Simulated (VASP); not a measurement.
# C, gap at finite temperature by one special displaced supercell: which settings are enough?

C, Fd-3m (no. 227), 2 atoms in the cell. LDA, special (one-shot) thermal displacements in a supercell; PAW potentials C (LDA set). VASP 6.6.1.

Wanted: gap renormalisation within 15 %.

The series start from projectors and precision (levels): LREAL = False, Accurate; ENCUT (levels): 400; EDIFF (levels): 1e-6; phonon step: Accurate, LREAL = False; Supercell: 3x3x3. Each series keeps the choices made before it, and each single choice may use up half of a tolerance. Times cover all steps of a run.

## Projectors and precision (levels)

| Projectors and precision (levels) | Gap renormalisation, largest deviation against the largest value | Time (s) |
|---|---|---|
| LREAL = False, Accurate | 0 % | 318 |
| LREAL = Auto, Normal | 0.036 % | 287 |
| LREAL = Auto, Accurate | 0.036 % | 424 |

Chosen: LREAL = False, Accurate; no other choice that stays within half of the tolerance saves 30 % of the time.

## ENCUT (levels)

| ENCUT (levels) | Gap renormalisation, largest deviation against the largest value | Time (s) |
|---|---|---|
| 280 | 4.5 % | 261 |
| 340 | 2.8 % | 284 |
| 400 | 0.71 % | 318 |
| 520 (reference) | 0 % | 395 |

Chosen: 280, the loosest value from which every tighter one stays within half of the tolerance.

## EDIFF (levels)

| EDIFF (levels) | Gap renormalisation, largest deviation against the largest value | Time (s) |
|---|---|---|
| 0.001 | 0.34 % | 245 |
| 0.0001 | 0.2 % | 250 |
| 1e-5 | 0.034 % | 302 |
| 1e-6 (reference) | 0 % | 261 |

Chosen: 0.001.

## Phonon step

| Phonon step | Gap renormalisation, largest deviation against the largest value | Time (s) |
|---|---|---|
| Accurate, LREAL = False | 0 % | 245 |
| Normal, LREAL = Auto | 6.2 % | 245 |
| Normal, LREAL = Auto, lower cutoff | 1.2 % | 216 |

Chosen: Accurate, LREAL = False.

## All choices together

| Input | Gap renormalisation, largest deviation against the largest value | Time (s) |
|---|---|---|
| Gamma point alone (naive) | 7.3 % | 58 |
| chosen settings | 4.2 % | 245 |
| reference settings throughout | 0 % | 395 |

The tolerance is met.

Values of the reference run: Gap renormalisation: -281.4, -283.5 meV.

## The input

INCAR.step1:
```
ALGO = Normal
EDIFF = 1E-8
EDIFFG = -0.001
EFERMI = MIDGAP
ENCUT = 520
GGA = CA
IBRION = 2
ISIF = 3
ISMEAR = 0
LASPH = True
LCHARG = False
LREAL = False
LWAVE = False
NELM = 100
NSW = 60
PREC = Accurate
SIGMA = 0.01
```

INCAR.step2:
```
ALGO = Normal
EDIFF = 1E-7
EFERMI = MIDGAP
ENCUT = 520
GGA = CA
IBRION = 6
ISMEAR = 0
KPAR = 2
LASPH = True
LCHARG = False
LREAL = False
LWAVE = False
NELM = 100
NFREE = 2
NSW = 1
PHON_LMC = True
PHON_NSTRUCT = 0
PHON_NTLIST = 2
PHON_TLIST = 0.0 300.0
POTIM = 0.015
PREC = Accurate
SIGMA = 0.01
```

INCAR.step3:
```
ALGO = Normal
EDIFF = 0.001
EFERMI = MIDGAP
ENCUT = 280
GGA = CA
ISMEAR = 0
LASPH = True
LCHARG = False
LREAL = False
LWAVE = False
NBANDS = 132
NCORE = 2
NELM = 100
PREC = Accurate
SIGMA = 0.01
```

KPOINTS.step1:
```
k-points
0
Gamma
  14 14 14
```

KPOINTS.step2:
```
Automatic mesh
0
Gamma
  2 2 2
  0 0 0
```

POSCAR.step1:
```
C
1.0
    0.0000000000      1.7833700000      1.7833700000
    1.7833700000      0.0000000000      1.7833700000
    1.7833700000      1.7833700000      0.0000000000
C
2
Direct
    0.7500000000      0.7500000000      0.7500000000
    0.5000000000      0.5000000000      0.5000000000
```

POSCAR.step2:
```
C
 1.0000000000000000
     0.0000000000000000    5.3033647713163958    5.3033647713163958
     5.3033647713163958    0.0000000000000000    5.3033647713163958
     5.3033647713163958    5.3033647713163958    0.0000000000000000
 C
  54
Direct
  0.2500000000000000  0.2500000000000000  0.2500000000000000
  0.2500000000000001  0.2500000000000001  0.5833333333333333
  0.2500000000000000  0.2500000000000000  0.9166666666666666
  0.2500000000000000  0.5833333333333333  0.2500000000000000
  0.2500000000000001  0.5833333333333334  0.5833333333333333
  0.2500000000000000  0.5833333333333331  0.9166666666666666
  0.2500000000000000  0.9166666666666666  0.2500000000000000
  0.2500000000000001  0.9166666666666666  0.5833333333333333
  0.2500000000000000  0.9166666666666666  0.9166666666666666
  0.5833333333333333  0.2500000000000000  0.2500000000000000
  0.5833333333333334  0.2500000000000001  0.5833333333333333
  0.5833333333333331  0.2500000000000000  0.9166666666666666
  0.5833333333333333  0.5833333333333333  0.2500000000000001
  0.5833333333333334  0.5833333333333334  0.5833333333333333
  0.5833333333333331  0.5833333333333331  0.9166666666666666
  0.5833333333333333  0.9166666666666666  0.2500000000000001
  0.5833333333333334  0.9166666666666666  0.5833333333333333
  0.5833333333333331  0.9166666666666666  0.9166666666666666
  0.9166666666666666  0.2500000000000000  0.2500000000000000
  0.9166666666666666  0.2500000000000001  0.5833333333333333
  0.9166666666666666  0.2500000000000000  0.9166666666666666
  0.9166666666666666  0.5833333333333333  0.2500000000000000
  0.9166666666666666  0.5833333333333334  0.5833333333333333
  0.9166666666666666  0.5833333333333331  0.9166666666666666
  0.9166666666666666  0.9166666666666666  0.2500000000000000
  0.9166666666666666  0.9166666666666666  0.5833333333333333
  0.9166666666666666  0.9166666666666666  0.9166666666666666
  0.1666666666666667  0.1666666666666667  0.1666666666666667
  0.1666666666666667  0.1666666666666667  0.4999999999999999
  0.1666666666666667  0.1666666666666667  0.8333333333333333
  0.1666666666666666  0.4999999999999998  0.1666666666666667
  0.1666666666666667  0.5000000000000000  0.4999999999999998
  0.1666666666666667  0.4999999999999998  0.8333333333333333
  0.1666666666666667  0.8333333333333333  0.1666666666666667
  0.1666666666666666  0.8333333333333333  0.5000000000000000
  0.1666666666666667  0.8333333333333333  0.8333333333333333
  0.4999999999999998  0.1666666666666666  0.1666666666666667
  0.5000000000000000  0.1666666666666667  0.4999999999999998
  0.4999999999999998  0.1666666666666667  0.8333333333333333
  0.4999999999999999  0.4999999999999999  0.1666666666666667
  0.4999999999999999  0.4999999999999999  0.4999999999999999
  0.4999999999999998  0.4999999999999998  0.8333333333333333
  0.4999999999999998  0.8333333333333333  0.1666666666666667
  0.4999999999999997  0.8333333333333333  0.5000000000000001
  0.4999999999999998  0.8333333333333333  0.8333333333333333
  0.8333333333333333  0.1666666666666667  0.1666666666666667
  0.8333333333333333  0.1666666666666666  0.5000000000000000
  0.8333333333333333  0.1666666666666667  0.8333333333333333
  0.8333333333333333  0.4999999999999999  0.1666666666666667
  0.8333333333333333  0.4999999999999998  0.5000000000000000
  0.8333333333333333  0.4999999999999998  0.8333333333333333
  0.8333333333333333  0.8333333333333333  0.1666666666666667
  0.8333333333333333  0.8333333333333333  0.5000000000000000
  0.8333333333333333  0.8333333333333333  0.8333333333333333
```

Commands (each step's output is kept before the next begins; the step before writes the POSCAR.T files):
```
cat potpaw_LDA.64/C/POTCAR > POTCAR
cp INCAR.step1 INCAR
cp KPOINTS.step1 KPOINTS
cp POSCAR.step1 POSCAR
mpirun -np 8 vasp_std > vasp.out
cp CONTCAR POSCAR
cp INCAR.step2 INCAR
cp KPOINTS.step2 KPOINTS
cp POSCAR.step2 POSCAR
mpirun -np 8 vasp_std > vasp.out
cp INCAR.step3 INCAR
mpirun -np 8 vasp_std > vasp.out
cp POSCAR.T=0. POSCAR
mpirun -np 8 vasp_std > vasp.out
cp POSCAR.T=300. POSCAR
mpirun -np 8 vasp_std > vasp.out
```

The naive input happens to agree within the tolerance here, in 58 s.

Limits: The shift is that of supercells of 54 atoms and isn't converged in their size; the gap is that between states which the supercell folds onto Gamma, and can miss the true band edges.

The chosen input took VASP 6.6.1 245 s on 8 cores (Intel Xeon Platinum 8488C (Sapphire Rapids)), a shared host.
